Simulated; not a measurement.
The elements of this relaxed trial crystal are hidden behind letters.

```
lattice vectors (Å)
   3.9009    0.0000    0.0000
  -1.9505    3.3783    0.0000
   0.0000    0.0000   12.6197
fractional positions
X 0.0000 0.0000 0.2119
X 0.3333 0.6667 0.4656
X 0.6667 0.3333 0.9516
X 0.0000 0.0000 0.6790
X 0.3333 0.6667 0.7963
X 0.6667 0.3333 0.5679
Z 0.3333 0.6667 0.2754
Z 0.0000 0.0000 0.0223
```

The calculation used an electronic-structure code, DFT PBE, scalar-relativistic, plane waves, PAW. Settings of the last relaxation (8-atom cell): 420 eV, 12×12×4 k points, Gaussian smearing of 0.10 eV, no spin polarisation.

| Property | Result |
| --- | --- |
| Space group | P3m1 (No. 156) |
| Conventional cell | a = 3.901 Å, c = 12.620 Å |
| Volume per atom | 20.79 Å³ |
| Density | 4.80 g/cm³ |
| Energy over the elements | −0.07 eV/atom |
| Gap on the 12×12×4 mesh of the 8-atom cell | 0 eV (a metal) |

Energies are uncorrected and count from the elements' standard states at the same level.

Problem. X is a p-block element of period 4 and Z is a p-block element of period 3. Which elements are they?

Solution. X = Ga, Z = P, so the formula is Ga3P. Density times volume gives a mean mass of 4.80 × 20.79/1.6605 = 60.1 u per atom, and this set has 60.0 u. Among the elements that the hints allow, noble gases aside, only these give it. Ga on its first site is surrounded by 4 P at 2.39 Å and 12 Ga at 3.90–3.98 Å; Ga on its second site has 1 P at 2.40 Å and 3 Ga at 2.60 Å; P on its first site has 4 Ga at 2.39–2.40 Å; 5 more sites not described.

A later test with randomly moved atoms led to a structure 23 meV/atom lower, so this end is a saddle point or a shallow minimum. Another cell of the same search, in P-4m2, lies 40 meV/atom lower, so this cell isn't the stable form at this level.

Run times: 3 of the runs behind this (PBE cell relaxation; inputs of 4 to 8 atoms) took 31 s to 2.7 min of wall time each, on one thread of Intel Xeon 6975P-C (Granite Rapids). Launch command: `dft run input.yaml --threads 1 --pin off --max-ram 2560MiB --backend cpu --events-out ev --progress --plain --runs-dir out`. The hosts were shared with other jobs. The program was a development build.
